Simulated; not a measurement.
# Kick test of a cell of Zn₄SeS₃

The structure comes from a generated guess, relaxed at this level; another structure or a mixture of phases may lie lower.

All numbers below come from DFT PBE, scalar-relativistic, plane waves, PAW. Settings: cutoff 420 eV, Γ-centred mesh 8×8×4 on the computed 8-atom cell, Gaussian smearing of 0.02 eV; no spin polarisation.

The cell below (8 atoms, space group P-4m2 (No. 115)) is relaxed within its symmetry.

```
Zn Se S
1.0
     3.90063    0.00000    0.00000
     0.00000    3.90063    0.00000
     0.00000    0.00000   11.02761
Zn Se S
4 1 3
Cartesian
  1.9503 0.0000 9.6880
  0.0000 1.9503 1.3396
  1.9503 0.0000 4.0237
  0.0000 1.9503 7.0039
  0.0000 0.0000 5.5138
  0.0000 0.0000 0.0000
  1.9503 1.9503 2.6817
  1.9503 1.9503 8.3459
```

For the test it was strained at random (σ = 1.5 % a component), the atoms were moved at random (σ = 0.15 Å), and all was relaxed again on a coarse 4×4×2 mesh (in the run’s order of axes) with 0.10 eV smearing, with no symmetry imposed.

Problem. What happens?

Solution. It returns, within 1 meV/atom of the unmoved cell on that mesh and with the same symmetry when read at 0.1 Å (C2 at 0.01 Å, so small strains and shifts remain). No instability shows in this cell; modes of other wave vectors, which need another repeat, aren't tested.

Wall times with 8 atoms in the input, where recorded: PBE single point, 3.8 s; PBE cell relaxation (2 runs), 38 to 78 s each. They ran on one thread of Intel Xeon 6975P-C (Granite Rapids). Launch command: `dft run input.yaml --threads 1 --pin off --max-ram 2560MiB --backend cpu --events-out ev --progress --plain --runs-dir out`. Each time covers all that its run computed. The hosts were shared, and the program was a development build.
